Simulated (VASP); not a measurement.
Wanted: the native input for a VASP 6.6.1 run.

* Task: single point
* Functional: PBE
* Potentials or basis: VASP PAW PBE potentials, release 64 (Fe, O)
* Cutoff: 520 eV
* k mesh: 4 × 4 × 1
* Occupations: gaussian, width 0.02 eV
* Spin: collinear spin, typed start
* Starting moments: [4.2, -4.2, -4.2, 4.2, 4.2, -4.2, -4.2, 4.2, 0.0, 0.0, 0.0, 0.0, 0.0, 0.0, 0.0, 0.0, 0.0, 0.0, 0.0, 0.0] μB
* Hubbard terms: Fe d U = 4.0 eV
* Dipole correction: yes
* Further INCAR settings: LREAL = Auto; ALGO = Normal; EDIFF = 1e-06; NBANDS = 88

The structure of Fe2O3 lies in POSCAR:

```
Fe2O3
1.0
    5.0380000000      0.0000000000      0.0000000000
   -2.5190000000      4.3630359843      0.0000000000
    0.0000000000      0.0000000000     25.5762834667
Fe O
8 12
Direct
    0.6666666667      0.3333333333      0.3323391380
    0.3333333333      0.6666666667      0.3984270615
    0.0000000000      0.0000000000      0.4220837381
    0.6666666667      0.3333333333      0.4909116192
    0.3333333333      0.6666666667      0.5135221957
    0.0000000000      0.0000000000      0.5881436461
    0.6666666667      0.3333333333      0.6033778138
    0.3333333333      0.6666666667      0.6535627095
    0.3059000000      0.0000000000      0.3653830998
    0.6941000000      0.6941000000      0.3653830998
    0.0000000000      0.3059000000      0.3653830998
    0.6404247025      0.9734795592      0.4565018921
    0.3330548567      0.3595752975      0.4565018921
    0.0265204408      0.6669451433      0.4565018921
    0.9768557642      0.3319859807      0.5488095076
    0.6680140193      0.6448697835      0.5488095076
    0.3551302165      0.0231442358      0.5488095076
   -0.0116383868      0.6806196517      0.6402076337
    0.3193803483      0.3077419615      0.6402076337
    0.6922580385      0.0116383868      0.6402076337
```

The cell was built by a generator and needn't be a form met in nature.

One way to write it, as run:

INCAR

```
SYSTEM = Fe2O3
  ALGO = Normal
  DIPOL = 0.5 0.5 0.502
  EDIFF = 1E-6
  ENCUT = 520
  GGA = PE
  IDIPOL = 3
  ISIF = 2
  ISMEAR = 0
  ISPIN = 2
  LASPH = .True.
  LCHARG = .True.
  LDAU = .True.
  LDAUJ = 0 0
  LDAUL = 2 -1
  LDAUPRINT = 1
  LDAUTYPE = 2
  LDAUU = 4 0
  LDIPOL = .True.
  LELF = .True.
  LMAXMIX = 4
  LORBIT = 11
  LREAL = Auto
  LVACPOTAV = .True.
  LVHAR = .True.
  LWAVE = .False.
  MAGMOM = 4.2 -4.2 -4.2 4.2 4.2 -4.2 -4.2 4.2 0 0 0 0 0 0 0 0 0 0 0 0
  NBANDS = 88
  NELM = 150
  PREC = Accurate
  SIGMA = 0.02
```

KPOINTS

```
k-points
0
Gamma
  4 4 1
  0 0 0
```

Potentials or basis: VASP PAW PBE potentials, release 64 (Fe, O).

Run with:

```console
$ cat potpaw_PBE.64/Fe/POTCAR potpaw_PBE.64/O/POTCAR > POTCAR
$ mpirun -np 1 vasp_std > vasp.out
```

It gave:

```yaml
Largest_force: 4.240 eV/Å
Band_gap_on_the_k_mesh: 0.95 eV, indirect (least direct gap 1.08 eV)
Net_moment: 0.00 μB per cell
Site_moments: Fe +3.91, -4.14, -4.16, +4.15, -4.17, +3.99; O +0.05, -0.00, +0.01 μB
Valence_electrons_inside_the_program's_atomic_spheres: Fe 6.64, 6.75, 6.71, 6.73, 6.70, 6.85, 7.03; O 4.96, 5.02
Ionisation_potential_of_the_upper_face: 4.97 eV
```

Run time: 29 min on 1 thread of AMD EPYC 9R45 (Zen 5) (shared host), peak memory 0.95 GiB.
